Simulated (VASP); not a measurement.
# Ca, energy difference of two geometries: which settings are enough?

Ca, I4/mmm (no. 139), 1 atom in the cell. PBE, energy difference of two geometries; PAW potentials Ca_sv (PBE set). VASP 6.6.1.

Wanted: energy difference within 2.5 meV/atom.

What the run is for: energy difference; Second geometry: volume scaled by 1.04.

The series start from Plane-wave cutoff (eV): 340; Smearing width (eV): 0.1; k-point mesh: 12 × 12 × 12; Precision mode (PREC): Accurate; Aspherical gradient terms in the spheres (LASPH): yes; Electronic algorithm: ALGO=Normal. Each series keeps the choices made before it, and each single choice may use up half of a tolerance. Times cover all steps of a run.

## Plane-wave cutoff (eV)

| Plane-wave cutoff (eV) | Energy difference (meV/atom) |
|---|---|
| 210 | 2.7 |
| 260 | 4.8 |
| 300 | 4.9 |
| 340 | 5.0 |
| 400 | 5.0 |
| 460 | 5.0 |
| 560 | 5.0 |
| 700 (reference) | 5.0 |

Chosen: 260, the loosest value from which every tighter one stays within half of the tolerance.

## Smearing width (eV)

| Smearing width (eV) | Energy difference (meV/atom) |
|---|---|
| 0.4 | 5.1 |
| 0.3 | 5.0 |
| 0.2 | 5.0 |
| 0.15 | 5.0 |
| 0.1 | 4.8 |
| 0.05 (reference) | 4.6 |

Chosen: 0.4.

These runs use the 12 × 12 × 12 mesh, and narrower widths need denser meshes.

## k-point mesh

| k-point mesh | Energy difference (meV/atom) |
|---|---|
| 4 × 4 × 4 | 4.7 |
| 5 × 5 × 5 | 4.6 |
| 6 × 6 × 6 | 4.9 |
| 8 × 8 × 8 | 5.1 |
| 10 × 10 × 10 | 5.0 |
| 12 × 12 × 12 | 5.1 |
| 14 × 14 × 14 | 5.0 |
| 17 × 17 × 17 | 5.0 |
| 20 × 20 × 20 (reference) | 5.0 |

Chosen: 4 × 4 × 4.

## Precision mode (PREC)

| Precision mode (PREC) | Energy difference (meV/atom) | Time (s) |
|---|---|---|
| SingleN | 3.9 | 3.5 |
| Normal | 4.6 | 3.5 |
| Accurate (reference) | 4.7 | 4.4 |

Chosen: SingleN.

## Aspherical gradient terms in the spheres (LASPH)

| Aspherical gradient terms in the spheres (LASPH) | Energy difference (meV/atom) | Time (s) |
|---|---|---|
| yes | 3.9 | 3.5 |
| no | 3.9 | 2.2 |

Chosen: yes; no would be accurate enough too and is faster here.

## Electronic algorithm

| Electronic algorithm | Energy difference (meV/atom) |
|---|---|
| ALGO=Normal | 3.9 |
| ALGO=Fast | 3.9 |
| ALGO=VeryFast (reports convergence, but is far off) | -739.6 |
| ALGO=All ISEARCH=1 | 3.9 |
| ALGO=All ISEARCH=0 | 3.9 |
| ALGO=Damped TIME=0.4 | 3.9 |
| ALGO=Damped TIME=0.1 | no result |

Chosen: ALGO=Normal.

## All choices together

| Input | Energy difference (meV/atom) |
|---|---|
| the program's defaults (naive) | 5.3 |
| chosen settings | 3.9 |
| reference settings throughout | 5.1 |

The tolerance is met.

## The input

INCAR:
```
  ALGO = Normal
  EDIFF = 1E-6
  ENCUT = 260
  GGA = PE
  GGA_COMPAT = F
  ISIF = 2
  ISMEAR = 1
  LASPH = T
  LCHARG = F
  LREAL = F
  LWAVE = F
  NELM = 120
  PREC = SingleN
  SIGMA = 0.4
```

KPOINTS:
```
Automatic mesh
0
Gamma
  4 4 4
  0 0 0
```

POSCAR.step1:
```
Ca
1.0
   -2.2052049036      2.2052049036      2.1961148100
    2.2052049036     -2.2052049036      2.1961148100
    2.2052049036      2.2052049036     -2.1961148100
Ca
1
Direct
    0.5000000000      0.5000000000      0.0000000000
```

POSCAR.step2:
```
Ca
1.0
   -2.2342240854      2.2342240854      2.2250143716
    2.2342240854     -2.2342240854      2.2250143716
    2.2342240854      2.2342240854     -2.2250143716
Ca
1
Direct
    0.5000000000      0.5000000000      0.0000000000
```

Commands (each step's output is kept before the next begins):
```
cat potpaw_PBE.64/Ca_sv/POTCAR > POTCAR
cp POSCAR.step1 POSCAR
mpirun -np 1 vasp_std > vasp.out
cp POSCAR.step2 POSCAR
mpirun -np 1 vasp_std > vasp.out
```

The naive input happens to agree within the tolerance here, in 3.8 s.

The chosen input took VASP 6.6.1 3.5 s on 1 core (Intel Xeon Platinum 8488C (Sapphire Rapids)), a shared host.

## An input that fails: tetrahedra on too few k points

VASP's message: IBZKPT: tetrahedron method fails for NKPT<4. NKPT = 1.

k mesh: 12 × 12 × 12 becomes 1 × 1 × 1.

Changes against the starting input:
```
- ISMEAR = 1
- NELM = 120
+ ISMEAR = -5
+ NELM = 90
```
